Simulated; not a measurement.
CsI: one input, then a changed one

The structure comes from a relaxation in the same program, started in the rocksalt type, and has space group Fm-3m. Whether it is a known phase or the ground state wasn't checked.

First run: DFT, PBE, all-electron LAPW, scalar-relativistic.

Command: `dft run input.yaml --threads 1 --pin off --max-ram 2048MiB --backend cpu --events-out ev --progress --plain --runs-dir out` The run took 8.2 s on 1 thread of Arm Neoverse V2 (shared host).

```yaml
crystal:
  lattice:
    - [0.0, 3.9271011332, 3.9271011332]
    - [3.9271011332, 0.0, 3.9271011332]
    - [3.9271011332, 3.9271011332, 0.0]
  atoms:
    - { symbol: Cs, position: [0.0, 0.0, 0.0] }
    - { symbol: I, position: [0.5, 0.5, 0.5] }
kpoints:
  mp_grid: { grid: [9, 9, 9] }
scf:
  occupations: { method: cold, width: 0.15 }
hamiltonian:
  xc: pbe
  pseudopotentials: { kind: all_electron, lapw: { basis_error: 0.00025 } }
output:
  forces: true
  stress: true
  eigenvalues: true
```

Result: converged; pressure 0.01 GPa; gap on the k mesh 3.87 eV (the mesh can miss the band edges); 8 SCF iterations.

Spin–orbit coupling is left out, though it moves levels of the heavy atoms by tenths of an eV or more.

A second input differs as follows:

```diff
@@ -11,4 +11,5 @@
 scf:
   occupations: { method: cold, width: 0.15 }
+  max_iter: 5
 hamiltonian:
   xc: pbe
```

What is wrong with it, and what does the program do?

The fault is too few SCF iterations. The run did not converge (5 SCF iterations). The log ends:
```
SCF iter   3: F=—  HF=-405530.564235 eV  |F-HF|=—  |Δ(HF+E_count)|=   1.12e-2  S|Δr|=    0.00e0  Δρ=2.37e-3  dr2=2.67e-2  ethr=1.87e-4  ⟨swp⟩=2.0  Hψ=3425  notcnv=0
iter 4 solved again at ethr=1.77e-6 eV; its pass at ethr=5.35e-5 eV (dr2=8.83e-4 eV) is discarded
SCF iter   4: F=—  HF=-405530.578542 eV  |F-HF|=—  |Δ(HF+E_count)|=         —  Δρ=4.78e-4  dr2=8.85e-4  ethr=1.77e-6  ⟨swp⟩=2.0  Hψ=5638  notcnv=0
the basis was enlarged: its passes take 238.1 KiB over the memory plan, 1 of 1 planned eigensolver slots
SCF iter   5: F=—  HF=-405530.580103 eV  |F-HF|=—  |Δ(HF+E_count)|=   1.56e-3  S|Δr|=    0.00e0  Δρ=1.08e-4  dr2=2.16e-5  ethr=1.77e-6  ⟨swp⟩=3.0  Hψ=3543  notcnv=0
Error: did not converge after 5 iterations: onsite_residual = 8.92e-5 (threshold 1.00e-7), under the density mixer `msr1`, which `scf.mixing.algorithm: auto` chose by the deck's other keys (type `scf.mixing.algorithm: msr1` to keep it); raise `scf.max_iter`, which need not help a stalled SCF, or adjust the mixing (`scf.mixing`) or, under a smearing, its width (`scf.occupations.width`, in either direction: another width is another result); this SCF holds its density and magnetisation to the symmetry operations that it keeps, and cannot end on a state that breaks one of them: if the state sought breaks one, re-run with `crystal.symmetry.detect: false`, without `crystal.symmetry.time_reversal: true`, on a non-collinear deck whose state breaks time reversal, with `crystal.symmetry.time_reversal: false` beside it (there exact exchange or a DFT+U term alone can polarise the run; a magnetic state wants starting moments), where the deck allows it (that run may end on another state, and need not converge either) — the other mixer that `auto` picks from is left to try (`scf.mixing.algorithm: broyden`); it can need more iterations, either can converge an SCF that the other leaves open, and the two can end on different states; the input reference at `scf.mixing.algorithm` says more, and from which start to try it
```
